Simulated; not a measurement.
Input

```yaml
crystal:
  lattice:
    - [2.9734986949, 0.0, 0.0]
    - [0.0, 2.9734986949, 0.0]
    - [0.0, 0.0, 2.9734986949]
  atoms:
    - { symbol: Sc, position: [0.0, 0.0, 0.0] }
hamiltonian:
  xc: pbe
  pseudopotentials:
    kind: paw_fr
    paw:
      Sc: "pseudopotentials/Sc.paw"
basis:
  ecutwfc: 420
  fft_grid_basis: typed
kpoints:
  mp_grid: { grid: [11, 11, 11], shift: [0, 0, 0] }
magnetization:
  noncollinear: true
  spin_orbit: true
scf:
  occupations: { method: fermi_dirac, width: 0.1 }
```

and its output:

```
Engine: dft, x86_64-unknown-linux-gnu
Pseudopotentials: kind: paw_fr
Pseudopotential: Sc, paw_fr, valence charge 11, recommended cutoff 420 eV (normal) 
Functional definition: PBE
  parameter kappa = 0.804
  parameter beta = 0.06672455060314922
  exchange = pbe_x(kappa = kappa, mu = beta*pi^2/3)
  correlation = pbe_c(beta = beta)
non-collinear run that drives no moment, with spin-orbit: no starting moment large enough to seed its density (crystal.atoms[].spin), no starting occupations that ask for one, no magnetisation constraint and no magnetic field, so the semilocal B_xc is pinned to zero
Crystal: 1 atoms, lattice volume = 26.291 Å³
Basis set: ecut = 420 eV, 485 PW (Γ)
Bands: 20, of which v1, the nominal top of the filled ones, is band 11 counted from 1 (10 counted from 0)
Symmetry: 48 space group operations + 48 with time reversal
Magnetic group: BNS 221.93 (UNI 1595), of the structure as read, at distance tolerance 3.0e-5 Å
k-points: 56 of 1331
Projection manifold: j_resolved (fully-relativistic pseudo-atomic orbitals)
Non-local potential: Sc, projectors of the file, l = 0: 3, l = 1: 4, l = 2: 6, l = 3: 2
PAW form: soft (Blöchl's): semilocal exchange-correlation on the pseudo side does not see the compensation charge
PAW one-centre angular grid: Sc, 590 points (default); XC on 183 of its mesh's 2593 points in the sphere
Initial density: superposition of atomic densities (chi_scale 0.1, normalization cell)
Initial wavefunctions: pseudopotential atomic-orbital guess
Functional: x = pbe(κ = 0.804, μ = 0.2195149727645171), c = pbe(β = 0.06672455060314922)
SCF iter   1: F=—  HF=-2135.158541 eV  |F-HF|=—  |Δ(HF+E_count)|=         —  Δρ=1.23e-2  dr2=6.73e-2  dr2_m=0.00e0 (ungated)  ethr=3.10e-3  |M|=0.00e0 ∫|m|=0.00e0 μB  |m|>n=0.0e0 m-floor=0.0e0 τ_xc=0.0e0  β_m=0.30  ⟨swp⟩=7.7  Hψ=3224  notcnv=0  defer=2
SCF iter   2: F=—  HF=-2135.147953 eV  |F-HF|=—  |Δ(HF+E_count)|=   1.06e-2  Δρ=9.00e-3  dr2=3.73e-2  dr2_m=0.00e0 (ungated)  ethr=6.12e-4  |M|=0.00e0 ∫|m|=0.00e0 μB  |m|>n=0.0e0 m-floor=0.0e0 τ_xc=0.0e0  β_m=0.65  ⟨swp⟩=2.0  Hψ=928  notcnv=0  defer=16
SCF iter   3: F=—  HF=-2135.141234 eV  |F-HF|=—  |Δ(HF+E_count)|=   6.72e-3  Δρ=2.04e-3  dr2=8.12e-4  dr2_m=0.00e0 (ungated)  ethr=3.39e-4  |M|=0.00e0 ∫|m|=0.00e0 μB  |m|>n=0.0e0 m-floor=0.0e0 τ_xc=0.0e0  β_m=0.82  ⟨swp⟩=2.4  Hψ=949  notcnv=0  defer=16
SCF iter   4: F=—  HF=-2135.141326 eV  |F-HF|=—  |Δ(HF+E_count)|=   9.19e-5  Δρ=9.84e-4  dr2=3.14e-4  dr2_m=0.00e0 (ungated)  ethr=7.38e-6  |M|=0.00e0 ∫|m|=0.00e0 μB  |m|>n=0.0e0 m-floor=0.0e0 τ_xc=0.0e0  β_m=0.72  ⟨swp⟩=2.0  Hψ=1092  notcnv=0  defer=16
SCF iter   5: F=—  HF=-2135.141216 eV  |F-HF|=—  |Δ(HF+E_count)|=   1.10e-4  Δρ=1.78e-4  dr2=9.99e-6  dr2_m=0.00e0 (ungated)  ethr=2.86e-6  |M|=0.00e0 ∫|m|=0.00e0 μB  |m|>n=0.0e0 m-floor=0.0e0 τ_xc=0.0e0  β_m=0.86  ⟨swp⟩=2.8  Hψ=876  notcnv=0  defer=16
SCF iter   6: F=—  HF=-2135.141214 eV  |F-HF|=—  |Δ(HF+E_count)|=   2.05e-6  Δρ=2.63e-5  dr2=2.16e-7  dr2_m=0.00e0 (ungated)  ethr=9.08e-8  |M|=0.00e0 ∫|m|=0.00e0 μB  |m|>n=0.0e0 m-floor=0.0e0 τ_xc=0.0e0  β_m=0.85  ⟨swp⟩=2.9  Hψ=915  notcnv=0  defer=16
SCF iter   7: F=-2135.141214 eV  HF=-2135.141214 eV  |F-HF|=1.21e-9  |Δ(HF+E_count)|=   7.31e-8  Δρ=2.11e-6  dr2=1.40e-9  dr2_m=0.00e0 (ungated)  ethr=9.09e-10  |M|=0.00e0 ∫|m|=0.00e0 μB  |m|>n=0.0e0 m-floor=0.0e0 τ_xc=0.0e0  ⟨swp⟩=2.0  Hψ=1116  notcnv=0
SCF 1 converged in 7 iterations: F = -2135.141214 eV  dr2 = 1.40e-9
SCF converged after 7 iterations
Magnetization: |M| = 0.0000 μB,  M = (+0.0000, +0.0000, +0.0000) μB
Absolute magnetization: 0.0000 μB (∫|m|)
  site 0: m = (+0.0000, +0.0000, +0.0000) μB, |m| = 0.0000 μB  (R = 1.23 Å)
Free energy (F): -2135.141214 eV
Harris-Foulkes:  -2135.141214 eV  (|F-HF|=1.21e-9)
Internal energy: -2135.052834 eV  (E = F + TS)
E sigma→0 (E₀):  -2135.097024 eV
Entropy (-TS):   -0.088380 eV (-88.380 meV/atom)
Fermi energy:    8.656591 eV
--- Per-component energies (eV) ---
  E_band       = -177.588982
  E_kinetic    = 260.724251
  E_local      = -901.373051  (includes V_loc(G=0)·N_el)
  E_nonlocal   = 85.074414
  E_hartree    = 311.742106
  E_xc         = -103.701255
  E_vxc        = -128.319307  (∫ρ·V_xc dr)
  E_paw        = -956.245124  (= ΣΔE_a)
  E_vpaw       = -117.180800  (= ΣTr[D̂ρ^β])
  E_aug_tail   = 0.000011  (compensation charges beyond the density's cutoff)
  E_ewald      = -831.274186
  E_smearing   = -0.088380  (= −TS)
  E_closure    = 0.000000  (closes the sum)
  Σ components = -2135.141214   (vs F -2135.141214, Δ=0.00e0)
```

Command:

```sh
dft run input.yaml --threads 1 --pin off --max-ram 3584MiB --backend cpu --events-out ev --progress --plain --runs-dir out
```

On 1 thread of Intel(R) Xeon(R) Platinum 8259CL CPU @ 2.50GHz (Skylake/Cascade Lake) (shared host) this took about 5.3 s of wall time and 4.9 s of CPU time.
